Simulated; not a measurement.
# Ionic part of the dielectric constant of HgS, mode by mode

Theory: DFT PBE, scalar-relativistic, plane waves, PAW. Plane waves to 420 eV; Γ-centred k mesh 6×6×6; fixed occupations. No spin polarisation. Phonons by linear response, acoustic sum rule imposed.

Space group I-4 (No. 82), tetragonal, a = 8.687 Å, c = 6.817 Å. Hg is surrounded by 2 S at 2.38 Å; S has 2 Hg at 2.38 Å.

It was reached by relaxing an invented guess, and it needn't be the stable form of this composition. Spin–orbit coupling is left out, which matters for heavy elements. Modes under 40 cm⁻¹ are poorly fixed. No dispersion correction is applied, so modes and constants that involve weak contacts between layers, chains or molecules come out too soft.

The primitive cell has V = 257.24 Å³ and ε∞,yy = 5.517. Each polar mode adds Δε = (4.92064×10⁷/V)·S/ν² along y, with S its oscillator strength in e²/amu, ν in cm⁻¹ and V in Å³.

Task: From these modes, find each Δε and ε0,yy.
```
ν (cm⁻¹)  S_yy (e²/amu)
   27.68        0.00132
   76.14        0.01008
  118.02        0.00128
  291.65        0.01782
  322.87         0.3923
```

Result:
```tsv
ν (cm⁻¹)	Δε
27.68	0.33
76.14	0.33
118.02	0.02
291.65	0.04
322.87	0.72
```

The sum is 1.44, so ε0,yy = 6.96; the run's tensor has 6.96.

Task: Where do the longitudinal modes lie for a wave vector along y?

Result: At 28.35, 78.12, 118.19, 292.27, 343.75 cm⁻¹. The Lyddane–Sachs–Teller product Π(ν_LO/ν_TO)² = 1.26 agrees with ε0/ε∞ = 1.26.

Run time: the PBE phonon run behind this needed 14 min on 4 threads of Arm Neoverse V1, with a peak memory of 5.8 GiB. Command: `dft run input.yaml --threads 4 --pin off --max-ram 8192MiB --backend cpu --events-out ev --progress --plain --runs-dir out`. The host was shared, so the time is rough. The program was a development build.
